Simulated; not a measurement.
**LuSe (rocksalt): zero-pressure volume and bulk modulus with revPBE**

Aim: take the cell of LuSe (rocksalt) to zero pressure with revPBE, then fit an equation of state.

Program: an electronic-structure code. Level of theory: DFT revPBE, scalar-relativistic, plane waves, PAW. These are calculated values, not measurements.

1 further run of the same task is left out (for a known fault of the program).

## 1. Starting point

The structure is cubic, space group Fm-3m (No. 225). The conventional cell has a = 5.576 Å, b = 5.576 Å, c = 5.576 Å, α = 90.00°, β = 90.00°, γ = 90.00°. Lu (site symmetry m-3m) is surrounded by 6 Se at 2.79 Å. Se (site symmetry m-3m) is surrounded by 6 Lu at 2.79 Å.

As a file:

```
CELL_PARAMETERS angstrom
0.00000 2.78800 2.78800
2.78800 0.00000 2.78800
2.78800 2.78800 0.00000
ATOMIC_POSITIONS crystal
Lu 0.50000 0.50000 0.50000
Se 0.00000 0.00000 0.00000
```

An earlier run on this cell at PBE gave 3.12 GPa at 21.671 Å³/atom (8×8×8 mesh), a metal on this mesh. The cell is compressed at this level.

## 2. At the given cell

The input, input.yaml:

```yaml
crystal:
  lattice:
    - [0.0, 2.7880013778, 2.7880013778]
    - [2.7880013778, 0.0, 2.7880013778]
    - [2.7880013778, 2.7880013778, 0.0]
  atoms:
    - { symbol: Lu, position: [0.5, 0.5, 0.5] }
    - { symbol: Se, position: [0.0, 0.0, 0.0] }
basis:
  ecutwfc: 420
  ecutrho_ratio: 4
kpoints:
  mp_grid: { grid: [8, 8, 8] }
hamiltonian:
  xc: revpbe
scf:
  occupations: { method: gaussian, width: 0.05 }
output:
  forces: true
  stress: true
  eigenvalues: true
```

The run is started by

```console
$ dft run input.yaml --threads 4 --pin off --max-ram 6144MiB --backend cpu --events-out ev --progress --plain --runs-dir out
```

What it wrote, shortened:

```text
Warning: RAYON_NUM_THREADS=4 ignored (pool sized by the plan → 4); use --threads N
[...]
Pseudopotentials: kind: paw
Pseudopotential: Lu, paw, valence charge 25, recommended cutoff 420 eV (normal), Lu.paw
Pseudopotential: Se, paw, valence charge 16, recommended cutoff 420 eV (normal), Se.paw
Functional definition: revPBE
[...]
Crystal: 2 atoms, lattice volume = 43.342 Å³
Basis set: ecut = 420 eV, 869 PW (Γ), exchange–correlation on 54×54×54 points (8 copies of the dense FFT grid, shifted against one another)
Bands: 25, of which v1, the nominal top of the filled ones, is band 21 counted from 1 (20 counted from 0)
Symmetry: 48 space group operations
Space group: Fm-3m (ITA 225), of the structure as read, at distance tolerance 3.5e-5 Å
k-points: 29 of 512
[...]
SCF iter   1: F=—  HF=-20217.480590 eV  |F-HF|=—  |Δ(HF+E_count)|=         —  Δρ=1.72e-3  dr2=6.25e-4  ethr=1.77e-3  ⟨swp⟩=5.2  Hψ=3439  notcnv=0
[...]
SCF iter   6: F=-20217.478291 eV  HF=-20217.478291 eV  |F-HF|=2.16e-8  |Δ(HF+E_count)|=   6.64e-9  Δρ=1.75e-5  dr2=2.56e-8  ethr=2.44e-10  ⟨swp⟩=9.0  Hψ=4553  notcnv=0
[...]
SCF converged after 6 iterations
Free energy (F): -20217.478291 eV
[...]
E sigma→0 (E₀):  -20217.476920 eV
Entropy (-TS):   -0.002743 eV (-1.371 meV/atom)
Fermi energy:    16.317740 eV
[...]
--- Forces (eV/Å), atoms counted from 1 ---
  atom   1  Lu     0.00000000    -0.00000000     0.00000000
  atom   2  Se    -0.00000000     0.00000000    -0.00000000
[...]
--- Stress (GPa, compression-positive) ---
        4.977959      -0.000000      -0.000000
        0.000000       4.977959       0.000000
        0.000000       0.000000       4.977959
  P = ⅓ Tr σ = 4.9780 GPa (49.780 kbar)
--- Band table (eV; the first three rows and the last of 29) ---
  k-point 0: bands = ["-41.0555", "-33.0223", "-33.0223", "-33.0090", "-33.0090", "-33.0090", "-11.7337", "-11.7337", "-11.7337", "0.4387", "10.0463", "10.0463", "10.0463", "10.1809", "10.2219", "10.2219", "10.2219", "13.3393", "13.3393", "13.3393", "16.1437", "16.1437", "16.1437", [...]
[...]
```

Wall time 1.1 s (4 threads of Arm Neoverse V1, shared host); peak memory 0.35 GiB.

This gives: volume 21.671 Å³/atom, pressure 4.98 GPa, no gap.

## 3. Stepping to 22.390 Å³/atom

Changes to input.yaml since step 2:

```diff
@@ -2,5 +2,5 @@
   lattice:
-    - [0.0, 2.7880013778, 2.7880013778]
-    - [2.7880013778, 0.0, 2.7880013778]
-    - [2.7880013778, 2.7880013778, 0.0]
+    - [0.0, 2.818507599, 2.818507599]
+    - [2.818507599, 0.0, 2.818507599]
+    - [2.818507599, 2.818507599, 0.0]
   atoms:
```

The run is started by

```console
$ dft run input.yaml --threads 4 --pin off --max-ram 6144MiB --backend cpu --events-out ev --progress --plain --runs-dir out
```

What it wrote, shortened:

```text
Warning: RAYON_NUM_THREADS=4 ignored (pool sized by the plan → 4); use --threads N
[...]
[... 4 set-up lines as earlier in the session ...]
[...]
Crystal: 2 atoms, lattice volume = 44.780 Å³
Basis set: ecut = 420 eV, 893 PW (Γ), exchange–correlation on 54×54×54 points (8 copies of the dense FFT grid, shifted against one another)
Bands: 25, of which v1, the nominal top of the filled ones, is band 21 counted from 1 (20 counted from 0)
[... 1 set-up line as earlier in the session ...]
Space group: Fm-3m (ITA 225), of the structure as read, at distance tolerance 3.6e-5 Å
k-points: 29 of 512
[...]
SCF iter   1: F=—  HF=-20217.511130 eV  |F-HF|=—  |Δ(HF+E_count)|=         —  Δρ=1.69e-3  dr2=6.56e-4  ethr=1.77e-3  ⟨swp⟩=5.2  Hψ=3423  notcnv=0
[...]
SCF iter   6: F=-20217.508911 eV  HF=-20217.508911 eV  |F-HF|=3.23e-8  |Δ(HF+E_count)|=   5.21e-9  Δρ=1.54e-5  dr2=2.40e-8  ethr=2.44e-10  ⟨swp⟩=9.4  Hψ=4690  notcnv=0
[...]
SCF converged after 6 iterations
Free energy (F): -20217.508911 eV
[...]
E sigma→0 (E₀):  -20217.507538 eV
Entropy (-TS):   -0.002746 eV (-1.373 meV/atom)
Fermi energy:    15.771425 eV
[...]
--- Forces (eV/Å), atoms counted from 1 ---
  atom   1  Lu     0.00000000    -0.00000000    -0.00000000
  atom   2  Se    -0.00000000    -0.00000000    -0.00000000
[...]
--- Stress (GPa, compression-positive) ---
        1.931450       0.000000       0.000000
        0.000000       1.931450       0.000000
        0.000000       0.000000       1.931450
  P = ⅓ Tr σ = 1.9314 GPa (19.314 kbar)
--- Band table (eV; the first three rows and the last of 29) ---
  k-point 0: bands = ["-41.7019", "-33.5610", "-33.5610", "-33.5488", "-33.5488", "-33.5488", "-12.3716", "-12.3716", "-12.3716", "0.0230", "9.4266", "9.4266", "9.4266", "9.5448", "9.5812", "9.5812", "9.5812", "12.7417", "12.7417", "12.7417", "15.6280", "15.6280", "15.6280", "15.8857", "16.4929"]
[...]
```

Run time: 1.1 s. Hardware: 4 threads of Arm Neoverse V1, shared host; peak memory 0.35 GiB.

This gives: volume 22.390 Å³/atom, pressure 1.93 GPa, no gap.

## 4. Stepping to 22.922 Å³/atom

Changes to input.yaml since step 3:

```diff
@@ -2,5 +2,5 @@
   lattice:
-    - [0.0, 2.818507599, 2.818507599]
-    - [2.818507599, 0.0, 2.818507599]
-    - [2.818507599, 2.818507599, 0.0]
+    - [0.0, 2.8406681736, 2.8406681736]
+    - [2.8406681736, 0.0, 2.8406681736]
+    - [2.8406681736, 2.8406681736, 0.0]
   atoms:
```

The run is started by

```console
$ dft run input.yaml --threads 4 --pin off --max-ram 6144MiB --backend cpu --events-out ev --progress --plain --runs-dir out
```

What it wrote, shortened:

```text
Warning: RAYON_NUM_THREADS=4 ignored (pool sized by the plan → 4); use --threads N
[...]
[... 4 set-up lines as earlier in the session ...]
[...]
Crystal: 2 atoms, lattice volume = 45.845 Å³
Basis set: ecut = 420 eV, 893 PW (Γ), exchange–correlation on 54×54×54 points (8 copies of the dense FFT grid, shifted against one another)
Bands: 25, of which v1, the nominal top of the filled ones, is band 21 counted from 1 (20 counted from 0)
[... 2 set-up lines as earlier in the session ...]
k-points: 29 of 512
[...]
SCF iter   1: F=—  HF=-20217.517720 eV  |F-HF|=—  |Δ(HF+E_count)|=         —  Δρ=1.70e-3  dr2=7.13e-4  ethr=1.77e-3  ⟨swp⟩=5.2  Hψ=3377  notcnv=0
[...]
SCF iter   6: F=-20217.515359 eV  HF=-20217.515359 eV  |F-HF|=3.39e-8  |Δ(HF+E_count)|=   2.39e-7  Δρ=1.37e-5  dr2=2.76e-8  ethr=2.44e-10  ⟨swp⟩=9.1  Hψ=4570  notcnv=0
[...]
SCF converged after 6 iterations
Free energy (F): -20217.515359 eV
[...]
E sigma→0 (E₀):  -20217.513924 eV
Entropy (-TS):   -0.002871 eV (-1.436 meV/atom)
Fermi energy:    15.385058 eV
[...]
--- Forces (eV/Å), atoms counted from 1 ---
  atom   1  Lu     0.00000000    -0.00000000    -0.00000000
  atom   2  Se    -0.00000000    -0.00000000    -0.00000000
[...]
--- Stress (GPa, compression-positive) ---
        0.080831       0.000000      -0.000000
        0.000000       0.080831      -0.000000
        0.000000       0.000000       0.080831
  P = ⅓ Tr σ = 0.0808 GPa (0.808 kbar)
--- Band table (eV; the first three rows and the last of 29) ---
  k-point 0: bands = ["-42.1610", "-33.9357", "-33.9357", "-33.9242", "-33.9242", "-33.9242", "-12.8244", "-12.8244", "-12.8244", "-0.2679", "8.9856", "8.9856", "8.9856", "9.0928", "9.1263", "9.1263", "9.1263", "12.3258", "12.3258", "12.3258", "15.2636", "15.2636", "15.2636", "15.3303", "16.0998"]
[...]
```

Run time: 1 s. Hardware: 4 threads of Arm Neoverse V1, shared host; peak memory 0.35 GiB.

Result: volume 22.922 Å³/atom, pressure 0.08 GPa, no gap.

## 5. Volume × 0.98 of the new zero

Changes to input.yaml since step 4:

```diff
@@ -2,5 +2,5 @@
   lattice:
-    - [0.0, 2.8406681736, 2.8406681736]
-    - [2.8406681736, 0.0, 2.8406681736]
-    - [2.8406681736, 2.8406681736, 0.0]
+    - [0.0, 2.8216027121, 2.8216027121]
+    - [2.8216027121, 0.0, 2.8216027121]
+    - [2.8216027121, 2.8216027121, 0.0]
   atoms:
```

The run is started by

```console
$ dft run input.yaml --threads 4 --pin off --max-ram 6144MiB --backend cpu --events-out ev --progress --plain --runs-dir out
```

What it wrote, shortened:

```text
Warning: RAYON_NUM_THREADS=4 ignored (pool sized by the plan → 4); use --threads N
[...]
[... 4 set-up lines as earlier in the session ...]
[...]
Crystal: 2 atoms, lattice volume = 44.928 Å³
Basis set: ecut = 420 eV, 893 PW (Γ), exchange–correlation on 54×54×54 points (8 copies of the dense FFT grid, shifted against one another)
Bands: 25, of which v1, the nominal top of the filled ones, is band 21 counted from 1 (20 counted from 0)
[... 2 set-up lines as earlier in the session ...]
k-points: 29 of 512
[...]
SCF iter   1: F=—  HF=-20217.512684 eV  |F-HF|=—  |Δ(HF+E_count)|=         —  Δρ=1.68e-3  dr2=6.65e-4  ethr=1.77e-3  ⟨swp⟩=5.2  Hψ=3425  notcnv=0
[...]
SCF iter   6: F=-20217.510567 eV  HF=-20217.510567 eV  |F-HF|=1.77e-8  |Δ(HF+E_count)|=   8.46e-8  Δρ=1.16e-5  dr2=1.85e-8  ethr=2.44e-10  ⟨swp⟩=9.1  Hψ=4534  notcnv=0
[...]
SCF converged after 6 iterations
Free energy (F): -20217.510567 eV
[...]
E sigma→0 (E₀):  -20217.509192 eV
Entropy (-TS):   -0.002750 eV (-1.375 meV/atom)
Fermi energy:    15.717136 eV
[...]
--- Forces (eV/Å), atoms counted from 1 ---
  atom   1  Lu     0.00000000     0.00000000     0.00000000
  atom   2  Se    -0.00000000    -0.00000000     0.00000000
[...]
--- Stress (GPa, compression-positive) ---
        1.647433       0.000000      -0.000000
       -0.000000       1.647433      -0.000000
        0.000000      -0.000000       1.647433
  P = ⅓ Tr σ = 1.6474 GPa (16.474 kbar)
--- Band table (eV; the first three rows and the last of 29) ---
  k-point 0: bands = ["-41.7663", "-33.6144", "-33.6144", "-33.6022", "-33.6022", "-33.6022", "-12.4352", "-12.4352", "-12.4352", "-0.0183", "9.3648", "9.3648", "9.3648", "9.4814", "9.5174", "9.5174", "9.5174", "12.6826", "12.6826", "12.6826", "15.5767", "15.5767", "15.5767", "15.8071", "16.4375"]
[...]
```

It took 1.1 s on 4 threads of Arm Neoverse V1, shared host; peak memory 0.35 GiB.

Read off: volume 22.464 Å³/atom, pressure 1.65 GPa, no gap.

## 6. Volume × 1.02 of the new zero

Changes to input.yaml since step 5:

```diff
@@ -2,5 +2,5 @@
   lattice:
-    - [0.0, 2.8216027121, 2.8216027121]
-    - [2.8216027121, 0.0, 2.8216027121]
-    - [2.8216027121, 2.8216027121, 0.0]
+    - [0.0, 2.8594810939, 2.8594810939]
+    - [2.8594810939, 0.0, 2.8594810939]
+    - [2.8594810939, 2.8594810939, 0.0]
   atoms:
```

The run is started by

```console
$ dft run input.yaml --threads 4 --pin off --max-ram 6144MiB --backend cpu --events-out ev --progress --plain --runs-dir out
```

What it wrote, shortened:

```text
Warning: RAYON_NUM_THREADS=4 ignored (pool sized by the plan → 4); use --threads N
[...]
[... 4 set-up lines as earlier in the session ...]
[...]
Crystal: 2 atoms, lattice volume = 46.762 Å³
Basis set: ecut = 420 eV, 941 PW (Γ), exchange–correlation on 60×60×60 points (8 copies of the dense FFT grid, shifted against one another)
Bands: 25, of which v1, the nominal top of the filled ones, is band 21 counted from 1 (20 counted from 0)
[... 2 set-up lines as earlier in the session ...]
k-points: 29 of 512
[...]
SCF iter   1: F=—  HF=-20217.514492 eV  |F-HF|=—  |Δ(HF+E_count)|=         —  Δρ=1.73e-3  dr2=8.37e-4  ethr=1.77e-3  ⟨swp⟩=5.2  Hψ=3340  notcnv=0
[...]
SCF iter   7: F=-20217.511520 eV  HF=-20217.511520 eV  |F-HF|=3.04e-8  |Δ(HF+E_count)|=   2.46e-7  Δρ=2.31e-6  dr2=6.00e-10  ethr=1.02e-10  ⟨swp⟩=7.1  Hψ=4104  notcnv=0
[...]
SCF converged after 7 iterations
Free energy (F): -20217.511520 eV
[...]
E sigma→0 (E₀):  -20217.510075 eV
Entropy (-TS):   -0.002889 eV (-1.445 meV/atom)
Fermi energy:    15.066808 eV
[...]
--- Forces (eV/Å), atoms counted from 1 ---
  atom   1  Lu     0.00000000    -0.00000000    -0.00000000
  atom   2  Se    -0.00000000     0.00000000    -0.00000000
[...]
--- Stress (GPa, compression-positive) ---
       -1.404539       0.000000       0.000000
        0.000000      -1.404539       0.000000
       -0.000000       0.000000      -1.404539
  P = ⅓ Tr σ = -1.4045 GPa (-14.045 kbar)
--- Band table (eV; the first three rows and the last of 29) ---
  k-point 0: bands = ["-42.5411", "-34.2471", "-34.2471", "-34.2361", "-34.2361", "-34.2361", "-13.1996", "-13.1996", "-13.1996", "-0.5087", "8.6200", "8.6200", "8.6200", "8.7188", "8.7499", "8.7499", "8.7499", "11.9833", "11.9833", "11.9833", "14.8733", "14.9618", "14.9618", "14.9618", "15.7745"]
[...]
```

Run time: 1.2 s. Hardware: 4 threads of Arm Neoverse V1, shared host; peak memory 0.36 GiB.

Result: volume 23.381 Å³/atom, pressure -1.40 GPa, a metal on this mesh.

## 7. Volume × 0.96 of the new zero

Changes to input.yaml since step 6:

```diff
@@ -2,5 +2,5 @@
   lattice:
-    - [0.0, 2.8594810939, 2.8594810939]
-    - [2.8594810939, 0.0, 2.8594810939]
-    - [2.8594810939, 2.8594810939, 0.0]
+    - [0.0, 2.8022760596, 2.8022760596]
+    - [2.8022760596, 0.0, 2.8022760596]
+    - [2.8022760596, 2.8022760596, 0.0]
   atoms:
```

The run is started by

```console
$ dft run input.yaml --threads 4 --pin off --max-ram 6144MiB --backend cpu --events-out ev --progress --plain --runs-dir out
```

What it wrote, shortened:

```text
Warning: RAYON_NUM_THREADS=4 ignored (pool sized by the plan → 4); use --threads N
[...]
[... 4 set-up lines as earlier in the session ...]
[...]
Crystal: 2 atoms, lattice volume = 44.011 Å³
Basis set: ecut = 420 eV, 869 PW (Γ), exchange–correlation on 54×54×54 points (8 copies of the dense FFT grid, shifted against one another)
Bands: 25, of which v1, the nominal top of the filled ones, is band 21 counted from 1 (20 counted from 0)
[... 2 set-up lines as earlier in the session ...]
k-points: 29 of 512
[...]
SCF iter   1: F=—  HF=-20217.498545 eV  |F-HF|=—  |Δ(HF+E_count)|=         —  Δρ=1.72e-3  dr2=6.46e-4  ethr=1.77e-3  ⟨swp⟩=5.2  Hψ=3399  notcnv=0
[...]
SCF iter   6: F=-20217.495932 eV  HF=-20217.495932 eV  |F-HF|=2.10e-8  |Δ(HF+E_count)|=   3.94e-7  Δρ=1.46e-5  dr2=2.64e-8  ethr=2.44e-10  ⟨swp⟩=9.2  Hψ=4611  notcnv=0
[...]
SCF converged after 6 iterations
Free energy (F): -20217.495932 eV
[...]
E sigma→0 (E₀):  -20217.494560 eV
Entropy (-TS):   -0.002742 eV (-1.371 meV/atom)
Fermi energy:    16.059531 eV
[...]
--- Forces (eV/Å), atoms counted from 1 ---
  atom   1  Lu     0.00000000    -0.00000000    -0.00000000
  atom   2  Se    -0.00000000    -0.00000000    -0.00000000
[...]
--- Stress (GPa, compression-positive) ---
        3.496095      -0.000000       0.000000
        0.000000       3.496095      -0.000000
       -0.000000       0.000000       3.496095
  P = ⅓ Tr σ = 3.4961 GPa (34.961 kbar)
--- Band table (eV; the first three rows and the last of 29) ---
  k-point 0: bands = ["-41.3605", "-33.2771", "-33.2771", "-33.2643", "-33.2643", "-33.2643", "-12.0347", "-12.0347", "-12.0347", "0.2421", "9.7542", "9.7542", "9.7542", "9.8808", "9.9196", "9.9196", "9.9196", "13.0561", "13.0561", "13.0561", "15.9002", "15.9002", "15.9002", "16.3042", "16.7867"]
[...]
```

It took 1.1 s on 4 threads of Arm Neoverse V1, shared host; peak memory 0.35 GiB.

In short: volume 22.006 Å³/atom, pressure 3.50 GPa, metallic.

## 8. Volume × 1.04 of the new zero

Changes to input.yaml since step 7:

```diff
@@ -2,5 +2,5 @@
   lattice:
-    - [0.0, 2.8022760596, 2.8022760596]
-    - [2.8022760596, 0.0, 2.8022760596]
-    - [2.8022760596, 2.8022760596, 0.0]
+    - [0.0, 2.8780496732, 2.8780496732]
+    - [2.8780496732, 0.0, 2.8780496732]
+    - [2.8780496732, 2.8780496732, 0.0]
   atoms:
```

The run is started by

```console
$ dft run input.yaml --threads 4 --pin off --max-ram 6144MiB --backend cpu --events-out ev --progress --plain --runs-dir out
```

What it wrote, shortened:

```text
Warning: RAYON_NUM_THREADS=4 ignored (pool sized by the plan → 4); use --threads N
[...]
[... 4 set-up lines as earlier in the session ...]
[...]
Crystal: 2 atoms, lattice volume = 47.679 Å³
Basis set: ecut = 420 eV, 941 PW (Γ), exchange–correlation on 60×60×60 points (8 copies of the dense FFT grid, shifted against one another)
Bands: 25, of which v1, the nominal top of the filled ones, is band 21 counted from 1 (20 counted from 0)
[... 2 set-up lines as earlier in the session ...]
k-points: 29 of 512
[...]
SCF iter   1: F=—  HF=-20217.503200 eV  |F-HF|=—  |Δ(HF+E_count)|=         —  Δρ=1.86e-3  dr2=1.07e-3  ethr=1.77e-3  ⟨swp⟩=5.1  Hψ=3309  notcnv=0
[...]
SCF iter   7: F=-20217.499588 eV  HF=-20217.499588 eV  |F-HF|=1.99e-8  |Δ(HF+E_count)|=   1.41e-6  Δρ=3.04e-6  dr2=1.19e-9  ethr=2.15e-10  ⟨swp⟩=8.2  Hψ=4444  notcnv=0
[...]
SCF converged after 7 iterations
Free energy (F): -20217.499588 eV
[...]
E sigma→0 (E₀):  -20217.498116 eV
Entropy (-TS):   -0.002944 eV (-1.472 meV/atom)
Fermi energy:    14.759692 eV
[...]
--- Forces (eV/Å), atoms counted from 1 ---
  atom   1  Lu     0.00000000    -0.00000000    -0.00000000
  atom   2  Se    -0.00000000    -0.00000000     0.00000000
[...]
--- Stress (GPa, compression-positive) ---
       -2.738528       0.000000      -0.000000
        0.000000      -2.738528       0.000000
       -0.000000      -0.000000      -2.738528
  P = ⅓ Tr σ = -2.7385 GPa (-27.385 kbar)
--- Band table (eV; the first three rows and the last of 29) ---
  k-point 0: bands = ["-42.9090", "-34.5475", "-34.5475", "-34.5370", "-34.5370", "-34.5370", "-13.5627", "-13.5627", "-13.5627", "-0.7409", "8.2648", "8.2648", "8.2648", "8.3558", "8.3848", "8.3848", "8.3848", "11.6549", "11.6549", "11.6549", "14.4347", "14.6700", "14.6700", "14.6700", "15.4603"]
[...]
```

Run time: 1.2 s. Hardware: 4 threads of Arm Neoverse V1, shared host; peak memory 0.36 GiB.

Result: volume 23.839 Å³/atom, pressure -2.74 GPa, metallic.

## 9. Energy and pressure against volume

Energies have the smearing extrapolated to zero and count from the lowest point.

```tsv
volume (Å³/atom)	energy (meV/atom)	pressure (GPa)
22.006	9.68	3.50
22.464	2.37	1.65
22.922	0.00	0.08
23.381	1.92	-1.40
23.839	7.90	-2.74
```

volume (Å³/atom), energy (meV/atom) and a bar:
```
    22.01        9.7 ##############################
    22.46        2.4 #######
    22.92        0.0 
    23.38        1.9 ######
    23.84        7.9 ########################
```

## 10. Outcome

| quantity | value |
| --- | --- |
| V0 | 22.938 Å³/atom |
| B0 | 77 GPa |
| gap on the mesh | none (metal) |
| time in all | 7.9 s |

What this shows: revPBE puts the minimum at 22.94 Å³/atom, +5.8 % from the cell given, which stood at 3.1 GPa under PBE, with a bulk modulus of 77 GPa. The PAW datasets were made for PBE. Spin polarisation wasn't allowed in this run. Spin–orbit coupling is left out, though the cell holds Lu; it splits the 4f levels.
